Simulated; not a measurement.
## A decomposition energy, worked out: Sn2Pb3S5

The calculation used an electronic-structure code, DFT PBE, scalar-relativistic, plane waves, PAW. Settings: cutoff 420 eV, Γ-centred meshes spaced at most about 0.3 Å⁻¹ (2π included), Gaussian smearing. No spin polarisation.

The zero of energy is the elements' standard structures at the same level; no fitted shifts are applied. The references include grey tin.

All energies are static (0 K, no zero-point motion). Weakly bound directions are ill-defined at this level, which has no dispersion term (SnS Pnma). Spin–orbit coupling, which can matter for Pb, is left out. The reference form of S is held partly by dispersion forces, which this level lacks.

A trial structure of Sn2Pb3S5 (reached from: Sn and Pb ordered on rock salt sites; relaxed: space group R-3m (No. 166), a = 4.205 Å, c = 51.528 Å) has a formation energy of -0.491 eV/atom. At its composition the lowest mixture among the elements and 8 reference phases computed alike (others may be missing) consists of these:

```csv
phase,source,ΔE_f (eV/atom)
PbS (Fm-3m),COD,-0.550
SnS (Pnma),COD,-0.457
```

Problem. Write the balanced decomposition and find its energy per atom, per formula unit and per mole of formula units.

Solution. Balancing Sn, Pb and S gives Sn2Pb3S5 → 3 PbS + 2 SnS. The left side holds 10 atoms, and the products take 6/10 (PbS) and 4/10 (SnS) of them. The mixture therefore lies at 6/10 × (-0.550) + 4/10 × (-0.457) = -0.513 eV/atom. The reaction energy is -0.513 − (-0.491) = -0.022 eV/atom. Times 10 atoms that is -0.220 eV per Sn2Pb3S5, and times 96.485 it is -21 kJ per mole of Sn2Pb3S5. Decomposition is downhill, so the trial structure is unstable against this mixture. A margin this small is within the errors of the functional.
